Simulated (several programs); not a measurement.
# What each method gives for LaSb (zincblende)

LaSb built on the zincblende prototype, relaxed with r2SCAN in the unnamed code, was computed with several methods. It is cubic, F-43m (No. 216); a = 7.274 Å in the conventional setting, 48.11 Å³ an atom. La is surrounded by 4 Sb at 3.15 Å; Sb is surrounded by 4 La at 3.15 Å. Values at 0 K without nuclear motion; spin polarisation is off, and the phase may be a hypothetical one.

```
CELL_PARAMETERS angstrom
0.00000 3.63697 3.63697
3.63697 0.00000 3.63697
3.63697 3.63697 0.00000
ATOMIC_POSITIONS crystal
La 0.00000 0.00000 0.00000
Sb 0.25000 0.25000 0.25000
```

Gaps and times are for a single point on this cell; volume and bulk modulus come from each method's own relaxation or energy curve at fixed shape. Times are rough, from shared hosts (Arm Neoverse N1), and each method has its own mesh and cell size. A dagger marks a closed or tiny gap in a crystal that DFT finds insulating: a failure of the method or a wrong SCF state. PM7 (MOPAC), GFN1-xTB (tblite), GFN2-xTB (tblite) treat a cluster of cells at its zone centre, which samples few k points: where these miss a band edge, the gap comes out too large for that reason alone. Gaps from k meshes are read at a limited set of points (mesh, symmetry points, PBE's band edges), so each method's own least gap may be somewhat smaller. xTB and the PM methods were fitted mostly to molecules, and can miss a solid's gap by electronvolts. Times of the plane-wave ladder aren't listed, since it ran on unlike processors and cards. d marks a direct gap, i an indirect one (no mark: not told apart), a dash a value that wasn't computed or didn't pass its checks.

```json
{"method": "PBEsol", "kind": "semilocal", "gap (eV)": "–", "own volume (Å³/atom)": "46.30", "bulk modulus (GPa)": "–", "atoms computed": "2", "processor time": "–"}
{"method": "light PBE (260 eV and a coarse mesh)", "kind": "light plane-wave", "gap (eV)": "1.27 d", "own volume (Å³/atom)": "–", "bulk modulus (GPa)": "–", "atoms computed": "2", "processor time": "1.6 s"}
{"method": "LDA", "kind": "semilocal", "gap (eV)": "1.23 d", "own volume (Å³/atom)": "45.02", "bulk modulus (GPa)": "–", "atoms computed": "2", "processor time": "–"}
{"method": "PBE", "kind": "semilocal", "gap (eV)": "1.31 d", "own volume (Å³/atom)": "48.28", "bulk modulus (GPa)": "32", "atoms computed": "2", "processor time": "–"}
{"method": "GFN2-xTB (tblite)", "kind": "tight binding", "gap (eV)": "4.39", "own volume (Å³/atom)": "–", "bulk modulus (GPa)": "–", "atoms computed": "cluster", "processor time": "–"}
{"method": "r2SCAN", "kind": "semilocal", "gap (eV)": "1.54 d", "own volume (Å³/atom)": "48.11", "bulk modulus (GPa)": "35", "atoms computed": "2", "processor time": "–"}
{"method": "PBE+SOC", "kind": "semilocal", "gap (eV)": "1.22 d", "own volume (Å³/atom)": "–", "bulk modulus (GPa)": "–", "atoms computed": "2", "processor time": "–"}
{"method": "GFN1-xTB (tblite)", "kind": "tight binding", "gap (eV)": "0.00†", "own volume (Å³/atom)": "–", "bulk modulus (GPa)": "–", "atoms computed": "cluster", "processor time": "–"}
{"method": "HSE06", "kind": "hybrid", "gap (eV)": "1.84 d", "own volume (Å³/atom)": "47.94", "bulk modulus (GPa)": "–", "atoms computed": "2", "processor time": "–"}
{"method": "PBE0", "kind": "hybrid", "gap (eV)": "2.48 d", "own volume (Å³/atom)": "–", "bulk modulus (GPa)": "–", "atoms computed": "2", "processor time": "–"}
{"method": "PM7 (MOPAC)", "kind": "semi-empirical", "gap (eV)": "4.80", "own volume (Å³/atom)": "–", "bulk modulus (GPa)": "–", "atoms computed": "cluster", "processor time": "–"}
{"method": "Hartree-Fock", "kind": "exact exchange", "gap (eV)": "6.66 i", "own volume (Å³/atom)": "–", "bulk modulus (GPa)": "–", "atoms computed": "2", "processor time": "–"}
{"method": "DDH-PBE0", "kind": "hybrid", "gap (eV)": "1.85 d", "own volume (Å³/atom)": "–", "bulk modulus (GPa)": "–", "atoms computed": "2", "processor time": "–"}
{"method": "r2SCAN0", "kind": "hybrid", "gap (eV)": "2.63 d", "own volume (Å³/atom)": "–", "bulk modulus (GPa)": "–", "atoms computed": "2", "processor time": "–"}
{"method": "HSE06+SOC", "kind": "hybrid", "gap (eV)": "1.73 d", "own volume (Å³/atom)": "–", "bulk modulus (GPa)": "–", "atoms computed": "2", "processor time": "–"}
```

Against HSE06 (1.84 eV) and with closed or daggered gaps left aside, the nearest gap at the points sampled is that of DDH-PBE0 (+0.01 eV) and the farthest that of Hartree-Fock (+4.82 eV). HSE06 is only a yardstick of convenience, and nearness to it can be luck.

Volumes against r2SCAN's: PBEsol -3.8 %, LDA -6.4 %, PBE +0.4 %, HSE06 -0.3 %.

Runs without a result: GLLB-SC (GPAW) (single point), PBE/single zeta (GPAW) (single point).

Only the rows marked +SOC include spin-orbit coupling.
